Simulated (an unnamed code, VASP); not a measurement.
## AlN in two plane-wave programs

Aim: how closely do two programs agree when they are given the same cell, functional and k mesh? The cell is taken from a series of runs on this material, whose earlier steps may have relaxed, scaled, displaced or heated it; both programs get it as it stands.

Method: plane waves, with VASP 6.6.1 beside it; HSE06, in the unnamed code.

### Step 1. The starting structure

The cell holds 2 atoms: 1 Al and 1 N. Its edges and angles: a = 3.110 Å, b = 3.110 Å, c = 23.200 Å, α = 90.0°, β = 90.0°, γ = 120.0°. Vacuum lies along c.

### Step 2. The unnamed code: single point, HSE06

The unnamed code runs on its PAW soft_1 files.

A single point takes one fixed geometry, so differences don't come from the geometry; what else differs is listed under the comparison.

Contents of input.yaml:

```yaml
crystal:
  lattice:
    - [3.1095284727, 0.0, 0.0]
    - [-1.5547642364, 2.6929306512, 0.0]
    - [0.0, 0.0, 23.2]
  atoms:
    - { symbol: Al, position: [0.3333333333, 0.6666666667, 0.5] }
    - { symbol: "N", position: [0.6666666667, 0.3333333333, 0.5] }
  periodic: [true, true, false]
kpoints:
  mp_grid: { grid: [6, 6, 1] }
  band_path:
    path: [[0.0, 0.0, 0.0], [0.5, 0.0, 0.0], [0.3333333333, 0.3333333333, 0.0]]
    npoints: 1
hamiltonian:
  xc: hse06
  pseudopotentials: { kind: paw, paw: { folder: soft_1 } }
scf:
  occupations: { method: fixed }
  n_extra_bands: 4
output:
  eigenvalues: true
```

Started as:

```
dft run input.yaml --threads 8 --pin off --max-ram 17510MiB --backend cpu --events-out ev --progress --plain --runs-dir out
```

Numbers of over 12 decimals in the logs are rounded to 6 here.

The log of the run:

```text
scf.n_extra_bands = 4 over 4 filled bands (N_el = 8.0): the run solves 8 bands
Engine: dft, x86_64-unknown-linux-gnu
Pseudopotentials: kind: paw
Pseudopotential: Al, paw, valence charge 3, recommended cutoff 420 eV (normal), soft_1/Al.paw
Pseudopotential: N, paw, valence charge 5, recommended cutoff 420 eV (normal), soft_1/N.paw
Functional definition: HSE06
  parameter a = 0.25
  parameter omega = 0.11/bohr
  exchange = pbe_x - a*pbe_x_sr(omega) + a*exact_x_sr(omega)
  correlation = pbe_c
davidson cushion auto → on  (no smearing: the cushion is to keep the highest requested band from converging to the state above it; pin scf.eigensolver.cushion to override)
Crystal: 2 atoms, lattice volume = 194.271 Å³
Basis set: ecut = 420 eV, 3761 PW (Γ)
Bands: 8, of which v1, the nominal top of the filled ones, is band 4 counted from 1 (3 counted from 0)
Symmetry: 12 space group operations
Space group: P-6m2 (ITA 187), of the structure as read, at distance tolerance 5.8e-5 Å
k-points: 7 of 36 (time reversal used)
Non-local potential: Al, projectors of the file, l = 0: 2, l = 1: 2, l = 2: 1
Non-local potential: N, projectors of the file, l = 0: 2, l = 1: 2, l = 2: 1
PAW form: soft (Blöchl's): semilocal exchange-correlation on the pseudo side does not see the compensation charge
PAW frozen core: Al, regenerated for the run's functional, and the local potential with it (the file was generated under x = pbe(κ = 0.804, μ = 0.219515), c = pbe(β = 0.066725))
PAW frozen core: N, regenerated for the run's functional, and the local potential with it (the file was generated under x = pbe(κ = 0.804, μ = 0.219515), c = pbe(β = 0.066725))
PAW one-centre angular grid: Al, 110 points (default); XC on 64 Gauss nodes
PAW one-centre angular grid: N, 110 points (default); XC on 64 Gauss nodes
Initial density: superposition of atomic densities (neutral atoms: chi_scale 0, normalization atom)
Initial wavefunctions: pseudopotential atomic-orbital guess
Functional: x = pbe(κ = 0.804, μ = 0.219515), c = pbe(β = 0.066725), warm-up for x = pbe(κ = 0.804, μ = 0.219515) + 0.25 (exact − pbe) at short range (hse, ω = 0.207870 Å⁻¹), c = pbe(β = 0.066725); HSE06 as pw.x's `hse` composes it (authors' and Libxc's form: `xc: wpbeh`)
SCF iter   1: F=—  HF=-927.174302 eV  |F-HF|=—  |Δ(HF+E_count)|=         —  Δρ=6.97e-2  dr2=1.30e1  ethr=1.00e-1  ⟨swp⟩=6.3  Hψ=236  notcnv=0
preconditioner: auto → none  [insulator: Δε(μ)=6.191 eV  Ē_g=15.449 eV  n_scr=10 (ndim 8)  ℏωp=7.5 eV  f_vac=0.744]
SCF iter   2: F=—  HF=-924.190065 eV  |F-HF|=—  |Δ(HF+E_count)|=    2.98e0  Δρ=4.82e-2  dr2=3.47e0  ethr=1.00e-1  ⟨swp⟩=5.1  Hψ=211  notcnv=0  defer=6
iter 3 solved again at ethr=2.04e-3 eV; its pass at ethr=4.34e-2 eV (dr2=1.63e-1 eV) is discarded
SCF iter   3: F=—  HF=-923.269899 eV  |F-HF|=—  |Δ(HF+E_count)|=   9.20e-1  Δρ=1.09e-2  dr2=1.66e-1  ethr=2.04e-3  ⟨swp⟩=4.3  Hψ=345  notcnv=0  defer=6
SCF iter   4: F=—  HF=-923.241791 eV  |F-HF|=—  |Δ(HF+E_count)|=   2.81e-2  Δρ=3.72e-3  dr2=3.82e-2  ethr=2.04e-3  ⟨swp⟩=4.1  Hψ=185  notcnv=0  defer=3
SCF iter   5: F=—  HF=-923.231527 eV  |F-HF|=—  |Δ(HF+E_count)|=   1.03e-2  Δρ=1.54e-3  dr2=7.24e-3  ethr=4.78e-4  ⟨swp⟩=3.1  Hψ=166  notcnv=0
SCF iter   6: F=-923.228965 eV  HF=-923.229004 eV  |F-HF|=3.83e-5  |Δ(HF+E_count)|=   2.52e-3  Δρ=2.20e-4  dr2=4.79e-5  ethr=9.06e-5  ⟨swp⟩=4.0  Hψ=179  notcnv=0
SCF 1 stopped early in 6 iterations: F = -923.228965 eV  dr2 = 4.79e-5
  greatest PAW one-centre occupation: 0.793 electrons in one spin orbital (limit 2), on the N atom at site 1 (counted from 0), in its partial waves of l = 0
Initial density: handed on by an earlier stage of this run
Initial wavefunctions: those handed on with the density
Functional: x = pbe(κ = 0.804, μ = 0.219515) + 0.25 (exact − pbe) at short range (hse, ω = 0.207870 Å⁻¹), c = pbe(β = 0.066725); HSE06 as pw.x's `hse` composes it (authors' and Libxc's form: `xc: wpbeh`)
Exchange kernel: α = 0.2500, screened, ω = 0.2079 Å⁻¹, Wigner–Seitz truncation, v(0) = 1043.7878 eV·Å³, q-mesh 6×6×1, nearest image of the exchange supercell L = 18.66 Å, pair-density grid 15×15×108, without the augmentation charges, whose exchange is taken in its separable form by FFT convolution over the k-point mesh (sized by the pseudopotential files, 18×18×160 at the most)
Frozen-core exchange: fock
SCF iter   1: F=—  HF=-923.600549 eV  |F-HF|=—  |Δ(HF+E_count)|=         —  Δρ=1.92e-3  dr2=7.87e-3  ethr=5.99e-6  ⟨swp⟩=10.7  Hψ=398  notcnv=0
preconditioner: auto → none  [insulator: Δε(μ)=4.111 eV  Ē_g=13.191 eV  n_scr=10 (ndim 8)  ℏωp=7.5 eV  f_vac=0.788]
SCF iter   2: F=—  HF=-923.598604 eV  |F-HF|=—  |Δ(HF+E_count)|=   1.94e-3  Δρ=9.50e-4  dr2=2.79e-3  ethr=5.99e-6  ⟨swp⟩=3.3  Hψ=197  notcnv=0
SCF iter   3: F=—  HF=-923.597665 eV  |F-HF|=—  |Δ(HF+E_count)|=   9.39e-4  Δρ=7.71e-5  dr2=2.85e-4  ethr=5.99e-6  ⟨swp⟩=4.3  Hψ=206  notcnv=0
SCF iter   4: F=—  HF=-923.600387 eV  |F-HF|=—  |Δ(HF+E_count)|=   2.72e-3  Δρ=1.87e-4  dr2=5.61e-5  ethr=2.71e-7  ⟨swp⟩=4.9  Hψ=260  notcnv=0  defer=5
SCF iter   5: F=—  HF=-923.600370 eV  |F-HF|=—  |Δ(HF+E_count)|=   1.71e-5  Δρ=1.35e-5  dr2=4.43e-6  ethr=2.71e-7  ⟨swp⟩=3.7  Hψ=177  notcnv=0
SCF iter   6: F=-923.600401 eV  HF=-923.600402 eV  |F-HF|=9.13e-7  |Δ(HF+E_count)|=   3.23e-5  Δρ=2.25e-5  dr2=1.58e-6  ethr=4.15e-9  ⟨swp⟩=6.1  Hψ=279  notcnv=0  defer=4
SCF 2 stopped early in 6 iterations: F = -923.600401 eV  dr2 = 1.58e-6
hybrid outer 1: dexx = +3.167e-3 eV, tail = 6.32e-6 eV
Exchange kernel: α = 0.2500, screened, ω = 0.2079 Å⁻¹, Wigner–Seitz truncation, v(0) = 1043.7878 eV·Å³, q-mesh 6×6×1, nearest image of the exchange supercell L = 18.66 Å, pair-density grid 15×15×108, without the augmentation charges, whose exchange is taken in its separable form by FFT convolution over the k-point mesh (sized by the pseudopotential files, 18×18×160 at the most)
Frozen-core exchange: fock
SCF iter   1: F=—  HF=-923.600390 eV  |F-HF|=—  |Δ(HF+E_count)|=         —  Δρ=6.81e-6  dr2=3.61e-8  ethr=3.95e-7  ⟨swp⟩=2.0  Hψ=140  notcnv=0
preconditioner: auto → none  [insulator: Δε(μ)=4.063 eV  Ē_g=13.094 eV  n_scr=10 (ndim 8)  ℏωp=7.5 eV  f_vac=0.791]
SCF iter   2: F=-923.600390 eV  HF=-923.600390 eV  |F-HF|=4.44e-9  |Δ(HF+E_count)|=   4.62e-8  Δρ=2.20e-6  dr2=1.50e-8  ethr=3.44e-10  ⟨swp⟩=6.0  Hψ=261  notcnv=0  defer=2
SCF 3 converged in 2 iterations: F = -923.600390 eV  dr2 = 1.50e-8
hybrid outer 2: dexx = +7.945e-8 eV, tail = 3.48e-8 eV, Δε = 3.49e-3 eV (about 3.46e-4 eV left of the loop's levels)
NSCF: frozen V_eff on 3 k-points
hybrid SCF converged: 2 outer / 8 inner (+6 warm-up), last move |dexx| = 7.94e-8 eV, tail = 3.48e-8 eV
Stability not checked: this state was not tested for a lower state beside it, because the functional holds exact exchange (a hybrid, or Hartree-Fock), whose exchange loop this test does not read (fock_operator; see scf.lower_state_search)
Free energy (F): -923.600390 eV
Frozen-core exchange: fock
Harris-Foulkes:  -923.600390 eV  (|F-HF|=4.44e-9)
Internal energy: -923.600390 eV  (E = F + TS)
E sigma→0 (E₀):  -923.600390 eV
Fermi energy:    -6.060089 eV
--- Per-component energies (eV) ---
  E_band       = -90.068976
  E_kinetic    = 154.156579
  E_local      = -3837.084006  (includes V_loc(G=0)·N_el)
  E_nonlocal   = 44.219181
  E_hartree    = 1844.491772
  E_xc         = -79.140235
  E_vxc        = -84.372364  (∫ρ·V_xc dr)
  E_exx        = -17.580079  (= α·E_x^exact, valence–valence)
  E_paw        = -599.123610  (= ΣΔE_a)
  E_vpaw       = -20.813428  (= ΣTr[D̂ρ^β])
  E_aug_tail   = 0.000870  (compensation charges beyond the density's cutoff)
  E_ewald      = 1566.526132
  E_core_change = -0.066995  (= ΣΔE_core)
  E_smearing   = -0.000000  (= −TS)
  E_closure    = 0.000000  (closes the sum)
  Σ components = -923.600390   (vs F -923.600390, Δ=-1.14e-13)
--- Band table (eV; the first three rows and the last of 7) ---
  k-point 0: bands = ["-21.1874", "-8.5015", "-6.8557", "-6.8557", "-1.9974", "-0.2857", "0.2834", "0.7848"]
  k-point 1: bands = ["-20.8756", "-8.1905", "-8.0933", "-7.0777", "-1.1643", "0.1926", "0.9073", "1.2855"]
  k-point 2: bands = ["-20.1419", "-10.3233", "-7.4798", "-7.0720", "0.4946", "0.9560", "2.5491", "2.5903"]
  k-point 6: bands = ["-19.4839", "-10.1921", "-10.0167", "-6.0601", "1.3678", "3.4727", "3.5901", "4.5941"]
  the weakly bound empty levels are not read free of the cell's end (exact_exchange)
```

Run time: 7.3 s. Hardware: 8 threads of Intel Xeon at 2.60GHz (Ice Lake), shared host; peak memory 0.94 GiB.

Reading the cycles: dr2 is the Hartree energy of the density residual (eV), the measure of convergence; HF is the Harris–Foulkes estimate of the energy, which meets the free energy F at convergence.

### Step 3. VASP: single point, HSE06

The same cell, functional and mesh now go to VASP, with its own data sets.

Lines of VASP's logs that name or quote its potential files are left out.

The run reads the wave functions of an earlier VASP run, which isn't shown here.

Contents of INCAR:

```
SYSTEM = AlN
PREC = Accurate
ENCUT = 520
EDIFF = 1E-06
NELM = 100
ISMEAR = 0
SIGMA = 0.01
LREAL = .FALSE.
ALGO = Normal
LHFCALC = .TRUE.
AEXX = 0.25
GGA = PE
HFSCREEN = 0.208
LASPH = .TRUE.
NBANDS = 10
PRECFOCK = Fast
LORBIT = 11
LWAVE = .FALSE.
LCHARG = .FALSE.
KPAR = 4
ISIF = 2
LDIPOL = .TRUE.
IDIPOL = 3
DIPOL = 0.5 0.5 0.5
LVHAR = .TRUE.
```

Contents of POSCAR:

```
AlN
1.0
    3.1095284727      0.0000000000      0.0000000000
   -1.5547642364      2.6929306512      0.0000000000
    0.0000000000      0.0000000000     23.2000000000
Al N
1 1
Direct
    0.3333333333      0.6666666667      0.5000000000
    0.6666666667      0.3333333333      0.5000000000
```

Contents of KPOINTS:

```
Automatic mesh
0
Gamma
6 6 1
0 0 0
```

Potentials, in the order of the species: Al and N (PBE family, release 64).

Started as:

```
mpirun -np 4 vasp_std
```

The log of the run:

```text
[banner, memory and clock lines left out]
running    4 mpi-ranks, on    1 nodes
 distrk:  each k-point on    1 cores,    4 groups
 distr:  one band on    1 cores,    1 groups

 POSCAR found type information on POSCAR AlN
 POSCAR found :  2 types and       2 ions
 LDA part: xc-table for (Slater+PW92), standard interpolation
 found WAVECAR, reading the header
 POSCAR, INCAR and KPOINTS ok, starting setup
 FFT: planning ... GRIDC
 FFT: planning ... GRID_SOFT
 FFT: planning ... GRID
 reading WAVECAR
 the WAVECAR file was read successfully
 initial charge from wavefunction
 entering main loop
       N       E                     dE             d eps       ncg     rms          rms(c)
DAV:   1    -0.163335743827E+02   -0.16334E+02   -0.58403E-01   178   0.472E+00    0.920E+00
DAV:   2    -0.163363675310E+02   -0.27931E-02   -0.84872E-03   206   0.832E-01    0.615E+00
DAV:   3    -0.163354113844E+02    0.95615E-03   -0.66009E-04   208   0.142E-01    0.373E+00
DAV:   4    -0.163350819659E+02    0.32942E-03   -0.16356E-04   204   0.705E-02    0.218E+00
DAV:   5    -0.163349523845E+02    0.12958E-03   -0.36257E-05   212   0.468E-02    0.126E+00
DAV:   6    -0.163349001716E+02    0.52213E-04   -0.15269E-05   216   0.313E-02    0.731E-01
DAV:   7    -0.163348785598E+02    0.21612E-04   -0.65386E-06   204   0.181E-02    0.419E-01
DAV:   8    -0.163348704143E+02    0.81455E-05   -0.31123E-06   186   0.111E-02    0.242E-01
DAV:   9    -0.163348683451E+02    0.20692E-05   -0.15317E-06   192   0.722E-03    0.139E-01
DAV:  10    -0.163348692632E+02   -0.91816E-06   -0.76375E-07   178   0.503E-03
   1 F= -.16334869E+02 E0= -.16334869E+02  d E =-.483506E-21
```

OUTCAR, selected parts (step 3):

```text
ion  position               nearest neighbor table
   1  0.333  0.667  0.500-   2 1.80   2 1.80   2 1.80
   2  0.667  0.333  0.500-   1 1.80   1 1.80   1 1.80

  LATTYP: Found a hexagonal cell.
 ALAT       =     3.1095284727
 C/A-ratio  =     7.4609382753

 Subroutine GETGRP returns: Found 12 space group operations
 (whereof 12 operations were pure point group operations)

The static configuration has the point symmetry D_3h.

 Found      7 irreducible k-points:

   k-points           NKPTS =      7   k-points in BZ     NKDIM =     36   number of bands    NBANDS=     10

   dimension x,y,z NGX =    24 NGY =   24 NGZ =  180
   dimension x,y,z NGXF=    48 NGYF=   48 NGZF=  360

   ENCUT  =  520.0 eV  38.22 Ry    6.18 a.u.   5.78  5.78 43.14*2*pi/ulx,y,z

   NELECT =       8.0000    total number of electrons

 k-points in reciprocal lattice and weights: Automatic mesh
   0.00000000  0.00000000  0.00000000       0.028
   0.16666667  0.00000000  0.00000000       0.167
   0.33333333  0.00000000  0.00000000       0.167
   0.50000000  0.00000000  0.00000000       0.083
   0.16666667  0.16666667  0.00000000       0.167
   0.33333333  0.16666667  0.00000000       0.333
   0.33333333  0.33333333  0.00000000       0.056

  exchange ACFDT corr.  =         0.00000000  see jH, gK, PRB 81, 115126

 dipolmoment           0.000000      0.000000      0.000000 electrons x Angstroem

 average (electrostatic) potential at core
       1 -77.9131       2 -64.8702

 E-fermi :  -4.8306

 k-point     1 :       0.0000    0.0000    0.0000
  band No.  band energies     occupation
      1     -20.0612      2.00000
      2      -7.3482      2.00000
      3      -5.6893      2.00000
      4      -5.6893      2.00000
      5      -0.8342      0.00000
      6       0.7498      0.00000
      7       0.9885      0.00000
      8       1.6657      0.00000
      9       1.6767      0.00000
    ...

 k-point     2 :       0.1667    0.0000    0.0000
  band No.  band energies     occupation
      1     -19.7461      2.00000
      2      -7.0359      2.00000
      3      -6.9384      2.00000
      4      -5.9170      2.00000
      5      -0.0040      0.00000
      6       1.2495      0.00000
      7       1.5808      0.00000
      8       2.1790      0.00000
      9       2.3028      0.00000
    ...

 k-point     3 :       0.3333    0.0000    0.0000
  band No.  band energies     occupation
      1     -19.0032      2.00000
      2      -9.1884      2.00000
      3      -6.3285      2.00000
      4      -5.9123      2.00000
      5       1.6562      0.00000
      6       2.1006      0.00000
      7       3.2895      0.00000
      8       3.5061      0.00000
      9       3.9009      0.00000
    ...

  Total       -0.3127959     -0.3127959      0.0132549      0.0000000      0.0000000     -0.0000000
  in kB       -2.5796687     -2.5796687      0.1093146      0.0000000      0.0000000     -0.0000000
  external PRESSURE =      -1.6833409 kB  Pullay stress =       0.0000000 kB

  energy-cutoff  :      520.00
  volume of cell :      194.27
      direct lattice vectors                 reciprocal lattice vectors
     3.109528473  0.000000000  0.000000000     0.321592167  0.185671324  0.000000000
    -1.554764236  2.692930651  0.000000000     0.000000000  0.371342648  0.000000000
     0.000000000  0.000000000 23.200000000     0.000000000  0.000000000  0.043103448

 POSITION                                       TOTAL-FORCE (eV/Angst)
 -----------------------------------------------------------------------------------
     -0.00000      1.79529     11.60000        -0.000000      0.000000      0.000000
      1.55476      0.89764     11.60000         0.000000     -0.000000      0.000000
 -----------------------------------------------------------------------------------
    total drift:                               -0.000001      0.000000     -0.000000

  FREE ENERGIE OF THE ION-ELECTRON SYSTEM (eV)
  ---------------------------------------------------
  free  energy   TOTEN  =       -16.3348692632 eV

  energy  without entropy=      -16.3348692632  energy(sigma->0) =      -16.33486926

 vacuum level on the upper side and lower side of the slab         1.222         1.222

 total charge
# of ion       s       p       d       tot
------------------------------------------
    1        0.452   0.469   0.000   0.922
    2        1.227   2.629   0.000   3.857
--------------------------------------------------
tot          1.680   3.099   0.000   4.779

[... 3 further parts left out ...]
```

The k-mesh is coarse for exact exchange; levels may shift by about 0.1 eV on a finer one.

### Step 4. Differences

Known differences besides the potentials themselves: exact exchange at q = 0 is treated differently, which shows on coarse meshes; VASP keeps PBE cores, the unnamed code makes them for the functional; fixed occupations in the unnamed code, narrow Gaussian smearing in VASP; the unnamed code cuts the interaction across the vacuum, VASP repeats the sheet with a dipole correction (LDIPOL); the cutoff is 420 eV in the unnamed code and 520 eV in VASP; VASP takes a coarser grid for exact exchange (PRECFOCK = Fast). Total energies have different zeros and are not compared.

Compared:

```
              quantity  unnamed  VASP  difference
gap on the k mesh (eV)   4.063  4.060      +0.002
```

A gap on the mesh is an upper bound, since the band edges may lie between its points. Where the cell holds vacuum, a pressure given here is an average over it and none of the material.

### Step 5. Results

| Property | Result |
| --- | --- |
| difference in gap on the k mesh (single point, HSE06) | 0.0023 eV |

The difference in gap on the k mesh is 0.0023 eV (single point, HSE06), within the 0.08 eV picked in this series as the mark of a large difference. How closely two codes agree says nothing of how well the functional describes the real material.

[Lines on the potential files, build, host, timing and source positions are cut from VASP's logs without a mark.]

[Logs are printed without paths, hosts, clocks, repeated set-up lines and the standing remarks that a program may print on its own settings, such as how far it seeks lower states.]

[Hosts, paths, dates, database ids (printed as entryN), source tags and the programs' standing remarks are cut or masked in the printed files.]

[VASP runs that did not converge can be left out without a line of their own.]
